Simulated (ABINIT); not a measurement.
# GaN (P1) in ABINIT: convergence with nband

Aim: find how far nband must go before the results for GaN settle, at LDA. This setting moves, with any that are tied to it; all else stays.

Program: ABINIT 10.8.3 (patched build). These are calculated values, not measurements. Logs are shortened: lines on timing, memory, paths and dates and some standing lists are left out, and cuts for length are marked. The log counts tension as positive stress, the text compression.

**1. The cell of the first run**

The typed cell holds 2 atoms: a = 2.981 Å, b = 2.981 Å, c = 2.683 Å, α = 90.00°, β = 90.00°, γ = 120.00°.

The cell was built by a generator and needn't be a form met in nature.

The cell isn't the ideal one: atoms moved at random, drawn with an rms of 0.05 Å.

**2. With nband 10**

run.abi

```
# Pseudopotentials
pp_dirpath "./"
pseudos "Ga.upf, N.upf"

# Structure
acell 3*1.0
rprim
     5.6325932761     0.0000000000     0.0000000000
    -2.8162966381     4.8779689428     0.0000000000
     0.0000000000     0.0000000000     5.0708343910
ntypat 2
znucl 31 7
natom 2
typat 1 2
xred
     0.6529460000     0.3241240000     0.4761810000
    -0.0209060000    -0.0123390000     0.0056850000
chkprim 0
chksymtnons 0
tolsym 1.0e-6

# Plane-wave basis
ecut 42.0

# k points
kptopt 1
ngkpt 6 6 6
nshiftk 1
shiftk 0.0 0.0 0.0

# Exchange and correlation
ixc 7

# Bands and occupations
nband 10
occopt 4
tsmear 0.05 eV

# SCF cycle
nstep 100
tolvrs 1.0e-10

# Output
iomode 3
prtwf 0
prtden 0
prteig 0
prtebands 0
enunit 1
```

Potentials or basis: PseudoDojo NC SR LDA v0.4.1 standard.

Run with:

```
$ abinit run.abi > log 2>&1
```

Wall time 70 s (1 thread of Intel Xeon Platinum 8375C at 2.90GHz (Ice Lake), shared host); peak memory 0.09 GiB.

The run converged. Its results:

```
Free energy                                           : -2359.3186 eV
Pressure                                              : -10.1 GPa
Largest force                                         : 0.151 eV/Å
Band gap on the k mesh                                : none (metal or under the smearing width)
Valence electrons inside the program's atomic spheres : Ga 10.78; N 5.01
```

**3. With nband 11**

Changes to run.abi since step 2:

```diff
@@ -34,3 +34,3 @@
 # Bands and occupations
-nband 10
+nband 11
 occopt 4
```

Potentials or basis: PseudoDojo NC SR LDA v0.4.1 standard.

Run with:

```
$ abinit run.abi > log 2>&1
```

Wall time 65 s (1 thread of Intel Xeon Platinum 8375C at 2.90GHz (Ice Lake), shared host); peak memory 0.09 GiB.

The run converged. Its results:

```
Free energy                                           : -2359.3186 eV
Pressure                                              : -10.1 GPa
Largest force                                         : 0.151 eV/Å
Band gap on the k mesh                                : none (metal or under the smearing width)
Valence electrons inside the program's atomic spheres : Ga 10.78; N 5.01
```

**4. With nband 12**

Changes to run.abi since step 3:

```diff
@@ -34,3 +34,3 @@
 # Bands and occupations
-nband 11
+nband 12
 occopt 4
```

Run with:

```
$ abinit run.abi > log 2>&1
```

Run time: 61 s. Hardware: 1 thread of Intel Xeon Platinum 8375C at 2.90GHz (Ice Lake), shared host; peak memory 0.09 GiB.

The run converged. Its results:

```yaml
Free_energy: -2359.3186 eV
Pressure: -10.1 GPa
Largest_force: 0.151 eV/Å
Band_gap_on_the_k_mesh: none (metal or under the smearing width)
Valence_electrons_inside_the_program's_atomic_spheres: Ga 10.78; N 5.01
```

**5. With nband 13**

Changes to run.abi since step 4:

```diff
@@ -34,3 +34,3 @@
 # Bands and occupations
-nband 12
+nband 13
 occopt 4
```

Run with:

```
$ abinit run.abi > log 2>&1
```

It took 74 s on 1 thread of Intel Xeon Platinum 8375C at 2.90GHz (Ice Lake), shared host; peak memory 0.1 GiB.

The run converged. Its results:

```yaml
Free_energy: -2359.3186 eV
Pressure: -10.1 GPa
Largest_force: 0.151 eV/Å
Band_gap_on_the_k_mesh: none (metal or under the smearing width)
Valence_electrons_inside_the_program's_atomic_spheres: Ga 10.78; N 5.01
```

**6. With nband 14**

Changes to run.abi since step 5:

```diff
@@ -34,3 +34,3 @@
 # Bands and occupations
-nband 13
+nband 14
 occopt 4
```

Potentials or basis: PseudoDojo NC SR LDA v0.4.1 standard.

Run with:

```
$ abinit run.abi > log 2>&1
```

Run time: 89 s. Hardware: 1 thread of Intel Xeon Platinum 8375C at 2.90GHz (Ice Lake), shared host; peak memory 0.1 GiB.

It converged, with:

```yaml
Free_energy: -2359.3186 eV
Pressure: -10.1 GPa
Largest_force: 0.151 eV/Å
Band_gap_on_the_k_mesh: none (metal or under the smearing width)
Valence_electrons_inside_the_program's_atomic_spheres: Ga 10.78; N 5.01
```

**7. With nband 17**

Changes to run.abi since step 6:

```diff
@@ -34,3 +34,3 @@
 # Bands and occupations
-nband 14
+nband 17
 occopt 4
```

Run with:

```
$ abinit run.abi > log 2>&1
```

It took 1.8 min on 1 thread of Intel Xeon Platinum 8375C at 2.90GHz (Ice Lake), shared host; peak memory 0.11 GiB.

The run converged. Its results:

```
Free energy                                           : -2359.3186 eV
Pressure                                              : -10.1 GPa
Largest force                                         : 0.151 eV/Å
Band gap on the k mesh                                : none (metal or under the smearing width)
Valence electrons inside the program's atomic spheres : Ga 10.78; N 5.01
```

**8. With nband 23**

Changes to run.abi since step 7:

```diff
@@ -34,3 +34,3 @@
 # Bands and occupations
-nband 17
+nband 23
 occopt 4
```

Potentials or basis: PseudoDojo NC SR LDA v0.4.1 standard.

Run with:

```
$ abinit run.abi > log 2>&1
```

run.abo:

```text
.Version 10.8.3 of ABINIT
 Symmetries : space group P1 (#  1); Bravais aP (primitive triclinic)
================================================================================
 Values of the parameters that define the memory need of the present run
     intxc =       0    ionmov =       0      iscf =       7    lmnmax =       6
     lnmax =       6     mgfft =      36  mpssoang =       3    mqgrid =    3001
     natom =       2  nloc_mem =       1    nspden =       1   nspinor =       1
    nsppol =       1      nsym =       1    n1xccc =    2501    ntypat =       2
    occopt =       4   xclevel =       1
       mpw =        1833          nfft =       38880          nkpt =         112
================================================================================
================================================================================

--------------------------------------------------------------------------------
------------- Echo of variables that govern the present computation ------------
--------------------------------------------------------------------------------
 -outvars: echo values of preprocessed input variables --------
            acell      1.0000000000E+00  1.0000000000E+00  1.0000000000E+00 Bohr
              amu      6.97230000E+01  1.40067400E+01
          chkprim           0
      chksymtnons           0
             ecut      4.20000000E+01 Hartree
           enunit           1
                       outvar_i_n : Printing only first  50 k-points.
              ixc           7
                       outvar_i_n : Printing only first  50 k-points.
         kptrlatt        6    0    0      0    6    0      0    0    6
          kptrlen      3.04250063E+01
            natom           2
            nband          23
            ngfft          36      36      30
             nkpt         112
            nstep         100
             nsym           1
           ntypat           2
                       prtocc : prtvol=0, do not print more k-points.
[... 149 lines left out ...]
 length scales=  1.000000000000  1.000000000000  1.000000000000 bohr
              =  0.529177210544  0.529177210544  0.529177210544 angstroms
 Fermi (or HOMO) energy (eV) =   7.07594   Average Vxc (eV)= -13.04983
 Eigenvalues (   eV  ) for nkpt= 112  k points:
 kpt#   1, nband= 23, wtk=  0.00463, kpt=  0.0000  0.0000  0.0000 (reduced coord)
  -9.94402   -7.98492   -7.78499   -7.78493   -7.48296   -7.48283    5.83049    6.09250
   6.18603    6.95235   16.60215   16.76630   17.87126   21.67419   22.77690   28.08234
  28.21944   35.30315   35.35625   36.57957   37.57336   37.68874   38.72098
 prteigrs : prtvol=0 or 1, do not print more k-points.

--- !EnergyTerms
iteration_state     : {dtset: 1, }
comment             : Components of total free energy in Hartree
kinetic             :  6.98655469203463E+01
hartree             :  1.89568340354123E+01
xc                  : -2.36218292599490E+01
Ewald energy        : -6.21867505873410E+01
psp_core            :  3.86184535161187E+00
local_psp           : -5.42558252222142E+01
non_local_psp       : -3.93231762141747E+01
internal            : -8.67033549763084E+01
'-kT*entropy'       : -5.21160015530424E-06
total_energy        : -8.67033601879086E+01
total_energy_eV     : -2.35931862289759E+03
band_energy         : -2.62232005587675E+00
...

 Cartesian components of stress tensor (hartree/bohr^3)
  sigma(1 1)=  2.59621991E-04  sigma(3 2)=  3.89736725E-06
  sigma(2 2)=  2.68716722E-04  sigma(3 1)=  8.24154889E-06
  sigma(3 3)=  5.02526540E-04  sigma(2 1)= -9.29127784E-06

-Cartesian components of stress tensor (GPa)         [Pressure= -1.0110E+01 GPa]
- sigma(1 1)=  7.63834269E+00  sigma(3 2)=  1.14664503E-01
- sigma(2 2)=  7.90591892E+00  sigma(3 1)=  2.42474740E-01
- sigma(3 3)=  1.47848413E+01  sigma(2 1)= -2.73358832E-01

== END DATASET(S) ==============================================================
================================================================================

 -outvars: echo values of variables after computation  --------
            acell      1.0000000000E+00  1.0000000000E+00  1.0000000000E+00 Bohr
           etotal     -8.6703360188E+01
            fcart     -1.0577439611E-03 -5.0237667547E-04 -2.6899995697E-03
                       1.0577439611E-03  5.0237667547E-04  2.6899995697E-03
            rprim      5.6325932761E+00  0.0000000000E+00  0.0000000000E+00
                      -2.8162966381E+00  4.8779689428E+00  0.0000000000E+00
                       0.0000000000E+00  0.0000000000E+00  5.0708343910E+00
           strten      2.5962199122E-04  2.6871672211E-04  5.0252654043E-04
                       3.8973672518E-06  8.2415488940E-06 -9.2912778440E-06
           xangst      1.4631484848E+00  8.3666452188E-01  1.2777698091E+00
                      -4.3924201330E-02 -3.1850784069E-02  1.5254958440E-02
             xred      6.5294600000E-01  3.2412400000E-01  4.7618100000E-01
                      -2.0906000000E-02 -1.2339000000E-02  5.6850000000E-03
 Calculation completed.
```

It took 2.1 min on 1 thread of Intel Xeon Platinum 8375C at 2.90GHz (Ice Lake), shared host; peak memory 0.13 GiB.

Results:

* Free energy: -2359.3186 eV
* Pressure: -10.1 GPa
* Largest force: 0.151 eV/Å
* Band gap on the k mesh: none (metal or under the smearing width)
* Valence electrons inside the program's atomic spheres: Ga 10.78; N 5.01

**9. The series at a glance**

```tsv
nband	energy less the tightest run (meV/atom)	SCF cycles	CPU time (s)	peak memory (GiB)
10	0.00	15	70	0.09
11	0.00	13	65	0.09
12	0.00	11	61	0.09
13	0.00	11	74	0.1
14	0.00	11	89	0.1
17	0.00	11	110	0.11
23	0.00	11	130	0.13
```

Against the tightest run, the energy stays within 1 meV/atom from 10 on. The tightest run that finished is the yardstick and may itself not be fully converged.

Caveats: all runs use coarse meshes.
